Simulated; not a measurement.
Relaxed sheet of CdS (a trial structure of the honeycomb type):

```
Cd S
1.0
     4.23087    0.00000    0.00000
    -2.11543    3.66404    0.00000
     0.00000    0.00000   28.00000
Cd S
1 1
Direct
  0.33333 0.66667 0.50010
  0.66667 0.33333 0.49990
```

Method: DFT PBE+D3(BJ), scalar-relativistic, plane waves, PAW. Plane waves to 420 eV, a k mesh through Γ of 9×9×1 on the computed 2-atom cell and Gaussian smearing (0.02 eV); no spin polarisation. No periodic images along c.

Atoms relax at each strain; stress is positive in compression. Unstrained: gap 1.66 eV, thickness 0.006 Å.

Q: How does it respond to biaxial strain of -4, -2, +2, +4, +7 %?

A:
```tsv
strain (%)	ΔE (meV/cell)	σxx (N/m)	σyy (N/m)	gap	thickness (Å)
-4	109.3	2.67	2.67	1.90 eV	0.433
-2	30.6	1.54	1.54	1.80 eV	0.186
+2	27.4	-1.34	-1.34	1.52 eV	0.006
+4	102.3	-2.37	-2.37	1.27 eV	0.006
+7	283.3	-3.46	-3.46	0.91 eV	0.006
```

An odd mesh misses points on the zone edge, so a gap read on it can be too wide.

Wall times with 2 atoms in the input, where recorded: PBE+D3(BJ) relaxation (5 runs), 14 to 44 s each; PBE+D3(BJ) cell relaxation, 36 s. They ran on one thread (processor not recorded). The times give a sense of scale, and aren't a controlled comparison. The program was a development build.
